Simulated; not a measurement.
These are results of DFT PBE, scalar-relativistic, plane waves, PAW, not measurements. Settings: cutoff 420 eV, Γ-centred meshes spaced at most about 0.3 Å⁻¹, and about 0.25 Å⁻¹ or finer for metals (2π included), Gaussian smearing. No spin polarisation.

These are static total energies at zero pressure.

Two forms of CdHg2O3 were relaxed alike.

A.

```cif
data_structure
_symmetry_space_group_name_H-M 'P-3m1'
_symmetry_Int_Tables_number 164
_cell_length_a 3.4404
_cell_length_b 3.4404
_cell_length_c 8.4654
_cell_angle_alpha 90.000
_cell_angle_beta 90.000
_cell_angle_gamma 120.000
_cell_volume 86.78
loop_
_atom_site_label
_atom_site_type_symbol
_atom_site_symmetry_multiplicity
_atom_site_Wyckoff_symbol
_atom_site_fract_x
_atom_site_fract_y
_atom_site_fract_z
_atom_site_occupancy
Cd1 Cd 1 a 0.00000 0.00000 0.00000 1
Hg1 Hg 2 d 0.66667 0.33333 0.32964 1
O1 O 2 d 0.33333 0.66667 0.15555 1
O2 O 1 b 0.00000 0.00000 0.50000 1
```

B.

```cif
data_structure
_symmetry_space_group_name_H-M 'C2'
_symmetry_Int_Tables_number 5
_cell_length_a 6.1762
_cell_length_b 3.5873
_cell_length_c 9.3357
_cell_angle_alpha 90.000
_cell_angle_beta 102.022
_cell_angle_gamma 90.000
_cell_volume 202.30
loop_
_atom_site_label
_atom_site_type_symbol
_atom_site_symmetry_multiplicity
_atom_site_Wyckoff_symbol
_atom_site_fract_x
_atom_site_fract_y
_atom_site_fract_z
_atom_site_occupancy
Cd1 Cd 2 a 0.50000 0.31875 0.00000 1
Hg1 Hg 4 c 0.85312 0.07032 0.32282 1
O1 O 4 c 0.28293 0.83400 0.87130 1
O2 O 2 b 0.50000 0.87260 0.50000 1
```

Task: Which form is favoured at zero pressure, and by what margin per atom?

Result: B is lower, by 133 meV/atom. A has Cd and Hg ordered on rock salt sites, space group P-3m1 (No. 164), 14.5 Å³/atom and no gap on its mesh; B has space group C2 (No. 5), 16.9 Å³/atom and a gap of 0.87 eV. Counting O atoms around Cd and Hg (those within 1.25 times the shortest such distance or 1.15 times the sum of covalent radii; the shortest distance is added where it is long for a bond), A has Cd 6, Hg 6 from 2.5 Å and B has Cd 6, Hg 2. The lower one is the more open, so pressure narrows the difference. Both come from invented guesses.

These runs have no spin–orbit coupling, which can matter for Hg. Kohn–Sham gaps at this level usually fall short of measured ones. The missing spin–orbit coupling can work the other way here. Cells relaxed within their symmetry can be saddle points.
